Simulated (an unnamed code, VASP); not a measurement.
**Fe: VASP beside the unnamed code**

```
Fe
1.0
     2.28271    0.00000    0.00000
     0.00000    2.28271    0.00000
     0.00000    0.00000    2.28271
Fe
1
Direct
  0.00000 0.00000 0.00000
```

Alike in both runs: functional revPBE; k mesh 13 × 13 × 13; occupations fermi-dirac, width 0.1 eV; no spin polarisation.

The unnamed code relaxed the structure, and its values are those at the end. VASP's run is a single point on that final structure, the one shown.

|  | VASP | unnamed code |
| --- | --- | --- |
| version | VASP 6.6.1 | unnamed code |
| potentials or method | VASP PAW PBE potentials, release 64 (Fe) | plane waves (420 eV) with PAW, scalar-relativistic |
| plane-wave cutoff (eV) | 520 | 420 |
| valence electrons in the cell | 8 | 16 |

The unnamed code gave:

| Item | Value |
| --- | --- |
| pressure (GPa) | 0.0 |

**Question.** Estimate VASP's values.

**Answer.** Pressure (GPa): -0.8.

The two sets of potentials don't hold the same shells in valence.

Caveats: the PAW data sets were made with another functional, which shifts forces and pressure a little (VASP); the run has no spin polarisation. Spin polarisation is off, so any magnetic state and its effect on volume and gap are missing.

How long it took:

- unnamed code: 2.2 s of wall time on 2 threads of an Arm Neoverse V2.

Each time is that of a single run on a host shared with other jobs, which can slow it. The unnamed code's time covers its whole relaxation, of 5 steps. The unnamed code was a development build. These times show the scale of the cost.
